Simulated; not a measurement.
# Hg2TeSe (ordered alloy on zincblende lattice): Wannier inputs, tried as typed

Which of these Wannier inputs for Hg2TeSe (ordered alloy on zincblende lattice) end well? Each is run as it stands.

Program: an electronic-structure code. Level of theory: plane waves, PAW; the settings change from run to run, as each input shows. These are calculated values, not measurements.

**1. Starting point**

It takes space group P-4m2 (No. 115, tetragonal). Conventional cell: a = 4.522 Å, b = 4.522 Å, c = 6.356 Å, α = 90.00°, β = 90.00°, γ = 90.00°. Se (site symmetry -4m2) is surrounded by 4 Hg at 2.71 Å. Hg (site symmetry 2mm) is surrounded by 2 Se at 2.71 Å and 2 Te at 2.82 Å. Around Te (site symmetry -4m2) lie 4 Hg at 2.82 Å.

Structure file:

```xyz
4
Lattice="4.5217 0.0000 0.0000 0.0000 4.5217 0.0000 0.0000 0.0000 6.3562" Properties=species:S:1:pos:R:3 pbc="T T T"
Se    0.0000    0.0000    0.0000
Hg    0.0000    2.2609    4.8654
Te    2.2609    2.2609    3.1781
Hg    2.2609    0.0000    1.4908
```

Cell and atoms come from an earlier r2SCAN relaxation. No run includes spin-orbit coupling, which matters for Hg, Te.

**2. Try 1**

The input, input.yaml:

```yaml
crystal:
  lattice:
    - [4.5217161933, 0.0, 0.0]
    - [0.0, 4.5217161933, 0.0]
    - [0.0, 0.0, 6.3561645041]
  atoms:
    - { symbol: Se, position: [0.0, 0.0, 0.0] }
    - { symbol: Hg, position: [0.0, 0.5, 0.765458286] }
    - { symbol: Te, position: [0.5, 0.5, 0.5] }
    - { symbol: Hg, position: [0.5, 0.0, 0.234541714] }
kpoints:
  mp_grid: { grid: [4, 4, 4] }
  band_path:
    path:
      - [[0.0, 0.0, 0.0], [6.984261561575e-117, 0.5, -4.87181420854e-68], [0.5, 0.5, 1.283116763581e-33], [0.0, 0.0, 0.0], [-5.200874721664e-50, -4.686808971949e-84, 0.5], [-5.200874721664e-50, 0.5, 0.5], [0.5, 0.5, 0.5], [-5.200874721664e-50, -4.686808971949e-84, 0.5]]
      - [[6.984261561575e-117, 0.5, -4.87181420854e-68], [-5.200874721664e-50, 0.5, 0.5]]
      - [[0.5, 0.5, 1.283116763581e-33], [0.5, 0.5, 0.5]]
    npoints: 10
hamiltonian:
  xc: pbe
scf:
  occupations: { method: fermi_dirac, width: 0.02 }
  n_extra_bands: 16
output:
  forces: false
  stress: false
  eigenvalues: true
  wannier:
    kmesh: [4, 4, 4]
    projections:
      - { species: Se, l: s, shell: 4 }
      - { species: Se, l: p, shell: 4 }
      - { species: Te, l: s, shell: 5 }
      - { species: Te, l: p, shell: 5 }
      - { species: Hg, l: s, shell: 6 }
      - { species: Hg, l: p, shell: 6 }
    minimise: true
    write_hr: true
    conv_tol: 1.0e-08
    max_iter: 3000
    disentanglement: { window: [-17.96, 24.04], frozen_window: [0.04, 9.54] }
```

Launch:

```bash
> dft run input.yaml --threads 4 --pin off --max-ram 3686MiB --backend cpu --events-out ev --progress --plain --runs-dir out
```

Standard output:

```text
Warning: RAYON_NUM_THREADS=4 ignored (pool sized by the plan → 4); use --threads N
Hg: the file doesn't list 6p, so it is added from the neutral free atom; the dataset's partial waves leave at most 2.0e-4 of an orbital's norm unspanned inside its sphere
scf.n_extra_bands = 16 over 36 filled bands (N_el = 72.0): the run solves 52 bands
Engine: dft, x86_64-unknown-linux-gnu
Pseudopotentials: kind: paw
Pseudopotential: Se, paw, valence charge 16, recommended cutoff 420 eV (normal), Se.paw
Pseudopotential: Hg, paw, valence charge 20, recommended cutoff 420 eV (normal), Hg.paw
Pseudopotential: Te, paw, valence charge 16, recommended cutoff 420 eV (normal), Te.paw
Functional definition: PBE
  parameter kappa = 0.804
  parameter beta = 0.06672455060314922
  exchange = pbe_x(kappa = kappa, mu = beta*pi^2/3)
  correlation = pbe_c(beta = beta)
Crystal: 4 atoms, lattice volume = 129.958 Å³
Basis set: ecut = 420 eV, 2509 PW (Γ)
Bands: 52, of which v1, the nominal top of the filled ones, is band 36 counted from 1 (35 counted from 0)
Symmetry: 8 space group operations
Space group: P-4m2 (ITA 115), of the structure as read, at distance tolerance 5.1e-5 Å
k-points: 18 of 64 (time reversal used)
Non-local potential: Se, projectors of the file, l = 0: 2, l = 1: 2, l = 2: 3, l = 3: 1
Non-local potential: Hg, projectors of the file, l = 0: 3, l = 1: 2, l = 2: 2, l = 3: 1
Non-local potential: Te, projectors of the file, l = 0: 2, l = 1: 2, l = 2: 2, l = 3: 2
PAW form: soft (Blöchl's): semilocal exchange-correlation on the pseudo side does not see the compensation charge
PAW one-centre angular grid: Se, 590 points (default); XC on 64 Gauss nodes
PAW one-centre angular grid: Hg, 590 points (default); XC on 64 Gauss nodes
PAW one-centre angular grid: Te, 590 points (default); XC on 64 Gauss nodes
Initial density: superposition of atomic densities (neutral atoms: chi_scale 0, normalization atom), corrected by the library's trained network
Initial wavefunctions: pseudopotential atomic-orbital guess
Functional: x = pbe(κ = 0.804, μ = 0.2195149727645171), c = pbe(β = 0.06672455060314922)
SCF iter   1: F=—  HF=-40076.595290 eV  |F-HF|=—  |Δ(HF+E_count)|=         —  Δρ=1.22e-3  dr2=4.22e-3  ethr=1.77e-3  ⟨swp⟩=6.9  Hψ=3955  notcnv=0  defer=78
preconditioner: auto → LDOS  [insulator: Δε(μ)=0.540 eV  Ē_g=13.530 eV  σ=0.020 eV  W_gap=0.57  n_scr=36 (ndim 8)  ℏωp=19.5 eV  f_vac=0.202  D(μ)=0.95/eV (n_scr^D=2)  ε∞_Penn≈3.1  β→1.0]
SCF iter   2: F=—  HF=-40076.596130 eV  |F-HF|=—  |Δ(HF+E_count)|=   8.40e-4  Δρ=5.96e-4  dr2=5.86e-4  ethr=5.85e-6  ⟨swp⟩=2.3  Hψ=1588  notcnv=0  defer=170
SCF iter   3: F=—  HF=-40076.596008 eV  |F-HF|=—  |Δ(HF+E_count)|=   1.21e-4  Δρ=2.08e-4  dr2=8.56e-5  ethr=8.13e-7  ⟨swp⟩=2.5  Hψ=1307  notcnv=0  defer=170
SCF iter   4: F=—  HF=-40076.595974 eV  |F-HF|=—  |Δ(HF+E_count)|=   3.46e-5  Δρ=3.88e-5  dr2=2.27e-6  ethr=1.19e-7  ⟨swp⟩=2.0  Hψ=1069  notcnv=0  defer=170
SCF iter   5: F=—  HF=-40076.595974 eV  |F-HF|=—  |Δ(HF+E_count)|=   7.85e-7  Δρ=1.41e-5  dr2=3.48e-7  ethr=3.16e-9  ⟨swp⟩=2.0  Hψ=1279  notcnv=0  defer=170
SCF iter   6: F=-40076.595974 eV  HF=-40076.595974 eV  |F-HF|=4.55e-9  |Δ(HF+E_count)|=   1.01e-7  Δρ=3.30e-6  dr2=1.32e-8  ethr=1.39e-10  ⟨swp⟩=11.0  Hψ=4222  notcnv=0
SCF 1 converged in 6 iterations: F = -40076.595974 eV  dr2 = 1.32e-8
NSCF: frozen V_eff on 93 k-points
NSCF: frozen V_eff on 21 k-points
the Wannier pass solved 21 of the 64 points of its mesh, and has the states at the others by symmetry: states obtained by the crystal's operations at points that were solved too leave a residual of 3.53e-13 eV (read by the count's bands and the next), within 8.33e-6 eV
NSCF: frozen V_eff on 21 k-points
the Wannier pass solved 21 of the 64 points of its mesh, and has the states at the others by symmetry: states obtained by the crystal's operations at points that were solved too leave a residual of 4.37e-13 eV (read by the count's bands and the next), within 8.33e-6 eV
SCF converged after 6 iterations
Free energy (F): -40076.595974 eV
Harris-Foulkes:  -40076.595974 eV  (|F-HF|=4.55e-9)
Internal energy: -40076.594941 eV  (E = F + TS)
E sigma→0 (E₀):  -40076.595458 eV
Entropy (-TS):   -0.001033 eV (-0.258 meV/atom)
Fermi energy:    8.039866 eV
--- Per-component energies (eV) ---
  E_band       = -1684.830509
  E_kinetic    = 1504.611177
  E_local      = -10850.989169  (includes V_loc(G=0)·N_el)
  E_nonlocal   = -760.015514
  E_hartree    = 5095.038675
  E_xc         = -668.169137
  E_vxc        = -725.330204  (∫ρ·V_xc dr)
  E_paw        = -26462.629234  (= ΣΔE_a)
  E_vpaw       = -1043.189315  (= ΣTr[D̂ρ^β])
  E_aug_tail   = 0.001028  (compensation charges beyond the density's cutoff)
  E_ewald      = -7934.442768
  E_smearing   = -0.001033  (= −TS)
  E_closure    = 0.000000  (closes the sum)
  Σ components = -40076.595974   (vs F -40076.595974, Δ=0.00e0)
--- Band table (eV; the first three rows and the last of 18) ---
  k-point 0: bands = ["-106.4987", "-106.4987", "-54.9712", "-54.9712", "-54.9639", "-54.9637", "-54.9490", "-54.9490", "-39.4686", "-39.4660", "-39.4569", "-39.4569", "-39.4510", "-28.4371", "-28.4371", "-28.4370", "-28.4176", "-28.4098", "-4.9079", "-3.1862", "1.0289", "1.0289", "1.0363", "1.2115", "1.3994", "1.3994", "1.5773", "1.5807", "1.6612", "1.9642", "3.0190", "5.8883", "5.8883", "7.0492", "7.9902", "8.0368", "8.0368", "10.2841", "10.9105", "12.9137", "12.9341", "12.9341", "15.3077", "16.1959", "17.0596", "17.0596", "18.3555", "18.3836", "18.7524", "18.7524", "18.8908", "19.0061"]
  k-point 1: bands = ["-106.4987", "-106.4987", "-54.9712", "-54.9712", "-54.9639", "-54.9637", "-54.9490", "-54.9490", "-39.4686", "-39.4660", "-39.4569", "-39.4569", "-39.4510", "-28.4372", "-28.4372", "-28.4370", "-28.4176", "-28.4098", "-4.8859", "-3.2174", "1.0473", "1.0723", "1.0723", "1.1925", "1.3362", "1.3362", "1.5568", "1.5900", "1.6518", "1.7038", "3.6386", "6.0806", "6.1243", "6.1243", "7.6712", "7.6712", "8.9872", "10.3063", "11.0394", "12.1654", "13.4296", "13.4296", "15.5957", "16.1327", "16.1327", "16.4143", "16.7510", "18.4080", "18.8997", "19.1688", "19.1688", "19.7830"]
  k-point 2: bands = ["-106.4987", "-106.4987", "-54.9712", "-54.9712", "-54.9638", "-54.9637", "-54.9490", "-54.9490", "-39.4686", "-39.4660", "-39.4569", "-39.4569", "-39.4510", "-28.4372", "-28.4372", "-28.4371", "-28.4176", "-28.4098", "-4.8631", "-3.2496", "1.1045", "1.1090", "1.1630", "1.1630", "1.2263", "1.2263", "1.5195", "1.5850", "1.6039", "1.6377", "4.5563", "5.0484", "6.5395", "6.5395", "7.1418", "7.1418", "9.9196", "10.1703", "11.1713", "11.5667", "14.3549", "14.3549", "14.9468", "14.9468", "15.3102", "15.3523", "18.4918", "18.6375", "18.7654", "19.3350", "20.1312", "20.1312"]
  k-point 17: bands = ["-106.4987", "-106.4987", "-54.9713", "-54.9713", "-54.9638", "-54.9638", "-54.9491", "-54.9491", "-39.4686", "-39.4660", "-39.4569", "-39.4569", "-39.4510", "-28.4375", "-28.4375", "-28.4366", "-28.4165", "-28.4101", "-4.6058", "-2.8481", "1.2561", "1.2561", "1.2647", "1.3877", "1.5355", "1.5355", "1.5496", "1.5496", "2.0287", "2.2033", "2.8839", "2.8839", "5.4675", "5.6668", "5.7347", "5.7347", "11.1712", "11.1712", "12.6225", "13.2331", "13.5600", "13.7581", "14.9740", "14.9740", "17.3828", "17.3828", "19.4221", "19.7101", "19.7101", "19.7717", "19.9691", "19.9883"]
WARN: one of the run's output files is refused, and neither it nor the files that depend on it are written in full: <dir> frozen window holds 17 > num_wann = 16 bands at ik = 0 (ik counts from 0, the k-points of the .win, .mmn and .eig files from 1)
Error: frozen window holds 17 > num_wann = 16 bands at ik = 0 (ik counts from 0, the k-points of the .win, .mmn and .eig files from 1)
```

Wall time 19 s (4 threads of AMD EPYC 7R43 (Zen 3), shared host); peak memory 0.76 GiB.

What is wrong: It ended in an error. The frozen window holds more states than there are functions. To mend it, project on all shells that make up the frozen bands, or narrow the frozen window.

**3. Try 2**

Edit input.yaml of step 2 so:

```diff
@@ -22,3 +22,3 @@
   occupations: { method: fermi_dirac, width: 0.02 }
-  n_extra_bands: 16
+  n_extra_bands: 6
 output:
@@ -29,9 +29,3 @@
     kmesh: [4, 4, 4]
-    projections:
-      - { species: Se, l: s, shell: 4 }
-      - { species: Se, l: p, shell: 4 }
-      - { species: Te, l: s, shell: 5 }
-      - { species: Te, l: p, shell: 5 }
-      - { species: Hg, l: s, shell: 6 }
-      - { species: Hg, l: p, shell: 6 }
+    projections: [{ species: Se, l: f }]
     minimise: true
@@ -39,3 +33,2 @@
     conv_tol: 1.0e-08
-    max_iter: 3000
-    disentanglement: { window: [-17.96, 24.04], frozen_window: [0.04, 9.54] }
+    max_iter: 1000
```

Launch:

```bash
> dft run input.yaml --threads 4 --pin off --max-ram 3686MiB --backend cpu --events-out ev --progress --plain --runs-dir out
```

Standard output:

```text
Error: inconsistent input (output.wannier.projections): the file of Se doesn't list 4f, and it can't be added: PBE doesn't bind the shell 4f of the free atom, whose level lies at +1.12 eV. Type an atom or ion with it (hamiltonian.pseudopotentials.projection_atoms), take another file or name another shell
```

Wall time 0.1 s (4 threads of AMD EPYC 7R43 (Zen 3), shared host); peak memory 0.14 GiB.

Diagnosis: The program refused the input. F orbitals are asked of an element that binds none here. Cure: project on valence shells.

**4. Try 3**

Edit input.yaml of step 3 so:

```diff
@@ -29,3 +29,3 @@
     kmesh: [4, 4, 4]
-    projections: [{ species: Se, l: f }]
+    projections: [{ species: Se, l: p, shell: 4 }]
     minimise: true
@@ -34 +34,2 @@
     max_iter: 1000
+    disentanglement: { window: [-17.0, 24.19], frozen_window: [5.45, 7.79] }
```

Launch:

```bash
> dft run input.yaml --threads 4 --pin off --max-ram 3686MiB --backend cpu --events-out ev --progress --plain --runs-dir out
```

Standard output:

```text
Warning: RAYON_NUM_THREADS=4 ignored (pool sized by the plan → 4); use --threads N
scf.n_extra_bands = 6 over 36 filled bands (N_el = 72.0): the run solves 42 bands
[... 10 set-up lines as earlier in the session ...]
Crystal: 4 atoms, lattice volume = 129.958 Å³
Basis set: ecut = 420 eV, 2509 PW (Γ)
Bands: 42, of which v1, the nominal top of the filled ones, is band 36 counted from 1 (35 counted from 0)
[... 2 set-up lines as earlier in the session ...]
k-points: 18 of 64 (time reversal used)
[... 10 set-up lines as earlier in the session ...]
SCF iter   1: F=—  HF=-40076.594858 eV  |F-HF|=—  |Δ(HF+E_count)|=         —  Δρ=1.26e-3  dr2=4.45e-3  ethr=1.77e-3  ⟨swp⟩=7.1  Hψ=2892  notcnv=0
preconditioner: auto → LDOS  [insulator: Δε(μ)=0.540 eV  Ē_g=9.978 eV  σ=0.020 eV  W_gap=0.57  n_scr=36 (ndim 8)  ℏωp=19.5 eV  f_vac=0.202  D(μ)=0.95/eV (n_scr^D=2)  ε∞_Penn≈4.8  β→1.0]
SCF iter   2: F=—  HF=-40076.596172 eV  |F-HF|=—  |Δ(HF+E_count)|=   1.31e-3  Δρ=6.29e-4  dr2=6.87e-4  ethr=6.19e-6  ⟨swp⟩=3.2  Hψ=1744  notcnv=0  defer=33
SCF iter   3: F=—  HF=-40076.596006 eV  |F-HF|=—  |Δ(HF+E_count)|=   1.66e-4  Δρ=1.92e-4  dr2=7.17e-5  ethr=9.55e-7  ⟨swp⟩=2.2  Hψ=1215  notcnv=0  defer=33
SCF iter   4: F=—  HF=-40076.595973 eV  |F-HF|=—  |Δ(HF+E_count)|=   3.22e-5  Δρ=4.03e-5  dr2=2.56e-6  ethr=9.96e-8  ⟨swp⟩=2.3  Hψ=1238  notcnv=0  defer=33
SCF iter   5: F=—  HF=-40076.595974 eV  |F-HF|=—  |Δ(HF+E_count)|=   8.78e-7  Δρ=1.31e-5  dr2=3.06e-7  ethr=3.55e-9  ⟨swp⟩=2.0  Hψ=1248  notcnv=0  defer=33
SCF iter   6: F=-40076.595974 eV  HF=-40076.595974 eV  |F-HF|=1.29e-8  |Δ(HF+E_count)|=   5.93e-8  Δρ=2.82e-6  dr2=7.94e-9  ethr=1.39e-10  ⟨swp⟩=7.7  Hψ=2569  notcnv=0
SCF 1 converged in 6 iterations: F = -40076.595974 eV  dr2 = 7.94e-9
NSCF: frozen V_eff on 93 k-points
NSCF: frozen V_eff on 21 k-points
the Wannier pass solved 21 of the 64 points of its mesh, and has the states at the others by symmetry: states obtained by the crystal's operations at points that were solved too leave a residual of 3.64e-13 eV (read by the count's bands and the next), within 8.33e-6 eV
NSCF: frozen V_eff on 21 k-points
the Wannier pass solved 21 of the 64 points of its mesh, and has the states at the others by symmetry: states obtained by the crystal's operations at points that were solved too leave a residual of 6.53e-13 eV (read by the count's bands and the next), within 8.33e-6 eV
NSCF: frozen V_eff on 21 k-points
the Wannier pass solved 21 of the 64 points of its mesh, and has the states at the others by symmetry: states obtained by the crystal's operations at points that were solved too leave a residual of 5.48e-13 eV (read by the count's bands and the next), within 8.33e-6 eV
NSCF: frozen V_eff on 21 k-points
the Wannier pass solved 21 of the 64 points of its mesh, and has the states at the others by symmetry: states obtained by the crystal's operations at points that were solved too leave a residual of 6.15e-13 eV (read by the count's bands and the next), within 8.33e-6 eV
NSCF: frozen V_eff on 21 k-points
the Wannier pass solved 21 of the 64 points of its mesh, and has the states at the others by symmetry: states obtained by the crystal's operations at points that were solved too leave a residual of 4.79e-13 eV (read by the count's bands and the next), within 8.33e-6 eV
SCF converged after 6 iterations
Free energy (F): -40076.595974 eV
Harris-Foulkes:  -40076.595974 eV  (|F-HF|=1.29e-8)
Internal energy: -40076.594941 eV  (E = F + TS)
E sigma→0 (E₀):  -40076.595458 eV
Entropy (-TS):   -0.001033 eV (-0.258 meV/atom)
Fermi energy:    8.039869 eV
--- Per-component energies (eV) ---
  E_band       = -1684.830287
  E_kinetic    = 1504.611231
  E_local      = -10850.990057  (includes V_loc(G=0)·N_el)
  E_nonlocal   = -760.014520
  E_hartree    = 5095.039401
  E_xc         = -668.169054
  E_vxc        = -725.330103  (∫ρ·V_xc dr)
  E_paw        = -26462.630203  (= ΣΔE_a)
  E_vpaw       = -1043.189505  (= ΣTr[D̂ρ^β])
  E_aug_tail   = 0.001028  (compensation charges beyond the density's cutoff)
  E_ewald      = -7934.442768
  E_smearing   = -0.001033  (= −TS)
  E_closure    = 0.000000  (closes the sum)
  Σ components = -40076.595974   (vs F -40076.595974, Δ=0.00e0)
--- Band table (eV; the first three rows and the last of 18) ---
  k-point 0: bands = ["-106.4987", "-106.4987", "-54.9712", "-54.9712", "-54.9639", "-54.9637", "-54.9490", "-54.9490", "-39.4685", "-39.4658", "-39.4567", "-39.4567", "-39.4509", "-28.4372", "-28.4372", "-28.4371", "-28.4176", "-28.4099", "-4.9079", "-3.1862", "1.0289", "1.0289", "1.0363", "1.2115", "1.3994", "1.3994", "1.5773", "1.5807", "1.6612", "1.9642", "3.0190", "5.8883", "5.8883", "7.0492", "7.9902", "8.0368", "8.0368", "10.2841", "10.9105", "12.9137", "12.9341", "12.9341"]
  k-point 1: bands = ["-106.4987", "-106.4987", "-54.9713", "-54.9713", "-54.9639", "-54.9637", "-54.9490", "-54.9490", "-39.4685", "-39.4658", "-39.4567", "-39.4567", "-39.4509", "-28.4372", "-28.4372", "-28.4371", "-28.4176", "-28.4099", "-4.8859", "-3.2174", "1.0472", "1.0723", "1.0723", "1.1925", "1.3362", "1.3362", "1.5568", "1.5900", "1.6518", "1.7038", "3.6386", "6.0806", "6.1243", "6.1243", "7.6712", "7.6712", "8.9872", "10.3063", "11.0394", "12.1654", "13.4296", "13.4296"]
  k-point 2: bands = ["-106.4987", "-106.4987", "-54.9713", "-54.9713", "-54.9639", "-54.9638", "-54.9490", "-54.9490", "-39.4685", "-39.4658", "-39.4567", "-39.4567", "-39.4509", "-28.4372", "-28.4372", "-28.4371", "-28.4176", "-28.4099", "-4.8631", "-3.2496", "1.1045", "1.1090", "1.1630", "1.1630", "1.2263", "1.2263", "1.5195", "1.5850", "1.6039", "1.6377", "4.5563", "5.0484", "6.5395", "6.5395", "7.1418", "7.1418", "9.9197", "10.1703", "11.1713", "11.5667", "14.3549", "14.3549"]
  k-point 17: bands = ["-106.4987", "-106.4987", "-54.9713", "-54.9713", "-54.9638", "-54.9638", "-54.9492", "-54.9491", "-39.4684", "-39.4658", "-39.4568", "-39.4568", "-39.4508", "-28.4375", "-28.4375", "-28.4366", "-28.4166", "-28.4101", "-4.6058", "-2.8481", "1.2561", "1.2561", "1.2646", "1.3877", "1.5355", "1.5355", "1.5496", "1.5496", "2.0287", "2.2033", "2.8839", "2.8839", "5.4675", "5.6668", "5.7347", "5.7347", "11.1712", "11.1712", "12.6225", "13.2331", "13.5600", "13.7581"]
WARN: one of the run's output files is refused, and neither it nor the files that depend on it are written in full: <dir> frozen window holds 5 > num_wann = 3 bands at ik = 1 (ik counts from 0, the k-points of the .win, .mmn and .eig files from 1)
Error: frozen window holds 5 > num_wann = 3 bands at ik = 1 (ik counts from 0, the k-points of the .win, .mmn and .eig files from 1)
```

Run time: 22 s. Hardware: 4 threads of AMD EPYC 7R43 (Zen 3), shared host; peak memory 0.71 GiB.

**Diagnosis.** It ended in an error. The frozen window holds more states than there are functions. Fix: project on all shells that make up the frozen bands, or narrow the frozen window.

**5. How the runs ended**

| try | settings | ended | fault | time |
| --- | --- | --- | --- | --- |
| 1 | PBE, 16 functions, 4×4×4, window -17.96 to 24.04 eV, frozen 0.04 to 9.54 eV | stopped by an error | the frozen window holds more states than there are functions | 19 s |
| 2 | PBE, 7 functions, 4×4×4 | refused | f orbitals are asked of an element that binds none here | 0.1 s |
| 3 | PBE, 3 functions, 4×4×4, window -17 to 24.19 eV, frozen 5.45 to 7.79 eV | stopped by an error | the frozen window holds more states than there are functions | 22 s |

In words: 2 stopped by an error, 1 refused. No run passed without a fault or warning, so no result is quoted.
